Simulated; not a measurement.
An input:

```yaml
crystal:
  lattice:
    - [-1.6184506165, 1.6184506165, 1.6184506165]
    - [1.6184506165, -1.6184506165, 1.6184506165]
    - [1.6184506165, 1.6184506165, -1.6184506165]
  atoms:
    - { symbol: Au, position: [0.0, 0.0, 0.0] }
hamiltonian:
  xc: pbesol
  pseudopotentials:
    kind: paw
    paw:
      Au: "pseudopotentials/Au.paw"
basis:
  ecutwfc: 420
  fft_grid_basis: typed
kpoints:
  mp_grid: { grid: [14, 14, 14], shift: [0, 0, 0] }
magnetization:
  spin_polarized: false
scf:
  occupations: { method: fermi_dirac, width: 0.1 }
relax:
  max_steps: 60
  f_tol: 0.01
  cell: {}
output:
  write_density: true
  write_potential: true
  elf: true
  volumetric_format: npy
```

and its output:

```
Warning: the record states the generating functional pbe (its physics header spells it `PBE`), which answers neither for hamiltonian.xc's functional nor for the pbesol family's — results may be inconsistent (PPs are generated against a specific XC)
Engine: dft, aarch64-unknown-linux-gnu
Pseudopotentials: kind: paw
Pseudopotential: Au, paw, valence charge 19, recommended cutoff 420 eV (normal) 
Functional definition: PBEsol
  exchange = pbesol_x
  correlation = pbesol_c
Crystal: 1 atoms, lattice volume = 16.957 Å³
Basis set: ecut = 420 eV, 321 PW (Γ), exchange–correlation on 40×40×40 points (8 copies of the dense FFT grid, shifted against one another)
Bands: 14, of which v1, the nominal top of the filled ones, is band 10 counted from 1 (9 counted from 0)
Symmetry: 48 space group operations
Space group: Im-3m (ITA 229), of the structure as read, at distance tolerance 2.6e-5 Å
k-points: 104 of 2744
Non-local potential: Au, projectors of the file, l = 0: 3, l = 1: 2, l = 2: 2, l = 3: 1
PAW form: soft (Blöchl's): semilocal exchange-correlation on the pseudo side does not see the compensation charge
PAW frozen core: Au, regenerated for the run's functional, and the local potential with it (the file was generated under x = pbe(κ = 0.804, μ = 0.2195149727645171), c = pbe(β = 0.06672455060314922))
PAW one-centre angular grid: Au, 590 points (default); XC on 64 Gauss nodes
Initial density: superposition of atomic densities (neutral atoms: chi_scale 0, normalization atom), corrected by the library's trained network
Initial wavefunctions: pseudopotential atomic-orbital guess
Functional: x = pbesol(κ = 0.804, μ = 0.12345679012345678), c = pbesol(β = 0.046)
SCF iter   1: F=—  HF=-13007.083858 eV  |F-HF|=—  |Δ(HF+E_count)|=         —  Δρ=7.26e-3  dr2=8.03e-3  ethr=1.77e-3  ⟨swp⟩=4.4  Hψ=7274  notcnv=0
SCF iter   2: F=—  HF=-13007.081968 eV  |F-HF|=—  |Δ(HF+E_count)|=   1.89e-3  Δρ=3.13e-3  dr2=1.40e-3  ethr=4.23e-5  ⟨swp⟩=1.0  Hψ=2288  notcnv=0
SCF iter   3: F=—  HF=-13007.081565 eV  |F-HF|=—  |Δ(HF+E_count)|=   4.03e-4  Δρ=6.32e-4  dr2=2.98e-5  ethr=7.38e-6  ⟨swp⟩=2.1  Hψ=1888  notcnv=0
SCF iter   4: F=—  HF=-13007.081564 eV  |F-HF|=—  |Δ(HF+E_count)|=   1.23e-6  Δρ=8.38e-5  dr2=5.99e-7  ethr=1.57e-7  ⟨swp⟩=2.2  Hψ=2018  notcnv=0
iter 5 did not close the SCF: its close was put off for the readings that it lacked (scf_convergence_deferred on its scf_iter line)
SCF iter   5: F=-13007.081564 eV  HF=-13007.081564 eV  |F-HF|=5.17e-9  |Δ(HF+E_count)|=   1.01e-7  Δρ=1.47e-5  dr2=2.25e-8  ethr=3.15e-9  ⟨swp⟩=1.3  Hψ=1500  notcnv=0
SCF iter   6: F=-13007.081564 eV  HF=-13007.081564 eV  |F-HF|=2.38e-10  |Δ(HF+E_count)|=   6.73e-9  Δρ=2.79e-6  dr2=7.37e-10  ethr=1.18e-10  ⟨swp⟩=4.7  Hψ=6918  notcnv=0
SCF 1 converged in 6 iterations: F = -13007.081564 eV  dr2 = 7.37e-10
relax step   1: F+E_penalty+E_count = -13007.08156370 eV  Δ(F+E_penalty+E_count) = +0.000e0 eV  max|allowed force component| = 0.000e0 eV/Å  Δτ_max = 0.0000 Å  P = +0.774 GPa  Ω = 16.957 Å³  (6 SCF iters, dr2 threshold 1.00e-7 eV, accepted)
...
iter 1 solved again at ethr=1.73e-9 eV; its pass at ethr=3.10e-3 eV (dr2=3.29e-7 eV) is discarded
SCF iter   1: F=—  HF=-13007.081748 eV  |F-HF|=—  |Δ(HF+E_count)|=         —  Δρ=1.17e-5  dr2=3.93e-9  ethr=1.73e-9  ⟨swp⟩=4.0  Hψ=12102  notcnv=0
SCF iter   2: F=—  HF=-13007.081748 eV  |F-HF|=—  |Δ(HF+E_count)|=   5.76e-8  Δρ=6.10e-6  dr2=9.63e-10  ethr=2.07e-11  ⟨swp⟩=2.3  Hψ=2454  notcnv=0
SCF iter   3: F=—  HF=-13007.081748 eV  |F-HF|=—  |Δ(HF+E_count)|=  2.76e-10  Δρ=7.14e-7  dr2=1.34e-11  ethr=5.07e-12  ⟨swp⟩=3.0  Hψ=2446  notcnv=0
SCF iter   4: F=-13007.081748 eV  HF=-13007.081748 eV  |F-HF|=1.82e-12  |Δ(HF+E_count)|=  1.27e-11  Δρ=4.83e-8  dr2=3.28e-13  ethr=1.00e-12  ⟨swp⟩=5.1  Hψ=5579  notcnv=0
SCF 4 converged in 4 iterations: F = -13007.081748 eV  dr2 = 3.28e-13
relax step   4: F+E_penalty+E_count = -13007.08174790 eV  Δ(F+E_penalty+E_count) = -2.646e-5 eV  max|allowed force component| = 0.000e0 eV/Å  Δτ_max = 0.0000 Å  P = -0.016 GPa  Ω = 17.034 Å³  stress off target by 1.62e-2 GPa  SCF on the basis re-selected at this cell (its energy is not comparable with the rows above)  (4 SCF iters)
basis re-selected at this cell: Δ(F+E_penalty+E_count) = -2.646e-5 eV, ΔP = -0.002 GPa vs the last step (what re-selecting the basis moved, of the pressure what is left beyond the Pulay correction that the steps carried, after the strain that the cell walked since its last selection, with what the two solves' SCF thresholds leave and, on support functions, any second-order correction that the steps lacked; it is no measure of the basis error at this ecutwfc). This SCF's stress stands 1.62e-2 GPa from its target on what of the cell is left free (relax.cell.stress_tol is 5.00e-2 GPa) and its largest allowed force component is 0.00e0 eV/Å (relax.f_tol is 1.00e-2 eV/Å): within both
SCF converged after 4 iterations
Free energy (F): -13007.081748 eV
Harris-Foulkes:  -13007.081748 eV  (|F-HF|=1.82e-12)
Internal energy: -13007.072785 eV  (E = F + TS)
E sigma→0 (E₀):  -13007.077266 eV
Entropy (-TS):   -0.008963 eV (-8.963 meV/atom)
Fermi energy:    20.500618 eV
--- Per-component energies (eV) ---
  E_band       = -210.706996
  E_kinetic    = 604.668377
  E_local      = -1704.198789  (includes V_loc(G=0)·N_el)
  E_nonlocal   = 77.455574
  E_hartree    = 724.777692
  E_xc         = -226.658384
  E_vxc        = -274.709867  (∫ρ·V_xc dr)
  E_paw        = -9565.626607  (= ΣΔE_a)
  E_vpaw       = -363.479094  (= ΣTr[D̂ρ^β])
  E_aug_tail   = 0.001390  (compensation charges beyond the density's cutoff)
  E_ewald      = -2917.801517
  E_core_change = 0.309479  (= ΣΔE_core)
  E_smearing   = -0.008963  (= −TS)
  E_closure    = 0.000000  (closes the sum)
  Σ components = -13007.081748   (vs F -13007.081748, Δ=0.00e0)
--- Forces (eV/Å), atoms counted from 1 ---
  atom   1  Au    -0.00000000    -0.00000000     0.00000000
  max |Σ_I F_I| component: 1.19e-31 eV/Å
--- Stress (GPa, compression-positive) ---
       -0.016213      -0.000000      -0.000000
        0.000000      -0.016213       0.000000
       -0.000000       0.000000      -0.016213
  P = ⅓ Tr σ = -0.0162 GPa (-0.162 kbar)
--- Band table (eV; the first three rows and the last of 104) ---
  k-point 0: bands = ["-85.0717", "-36.3628", "-36.3628", "-36.3628", "10.5335", "15.5889", "15.5889", "15.5889", "17.5496", "17.5496", "36.8628", "36.8628", "36.8628", "44.7674"]
  k-point 1: bands = ["-85.0711", "-36.3742", "-36.3669", "-36.3626", "10.7224", "15.5279", "15.5936", "15.7235", "17.4764", "17.5540", "36.8478", "36.9090", "37.1048", "42.8024"]
  k-point 2: bands = ["-85.0692", "-36.4061", "-36.3785", "-36.3623", "11.2633", "15.3611", "15.6000", "16.1153", "17.3220", "17.5695", "36.2437", "36.7698", "37.7982", "40.8932"]
  k-point 103: bands = ["-85.0473", "-36.5371", "-36.5371", "-36.5371", "13.6083", "13.6083", "18.7202", "18.7202", "18.7202", "26.7075", "26.7075", "26.7075", "30.1919", "36.4166"]
--- Relaxed structure (3 steps of the walk, 2 accepted, 1 SCFs on fresh bases) ---
  F+E_penalty+E_count = -13007.08174790 eV   max|allowed force component| = 0.000e0 eV/Å   (the final SCF, on the basis selected at the relaxed cell)
  cell:  # Å, volume = 17.0341 Å³
    - [-1.620888646700649, 1.620888646700649, 1.620888646700649]
    - [1.620888646700649, -1.620888646700649, 1.620888646700649]
    - [1.620888646700649, 1.620888646700649, -1.620888646700649]
  atoms:
    - { symbol: Au, position: [0.0, 0.0, 0.0] }
```

Time and hardware: the PBEsol relaxation behind this needed 2.6 s on 2 threads of Arm Neoverse V2. The host was shared with other jobs. The program was a development build.
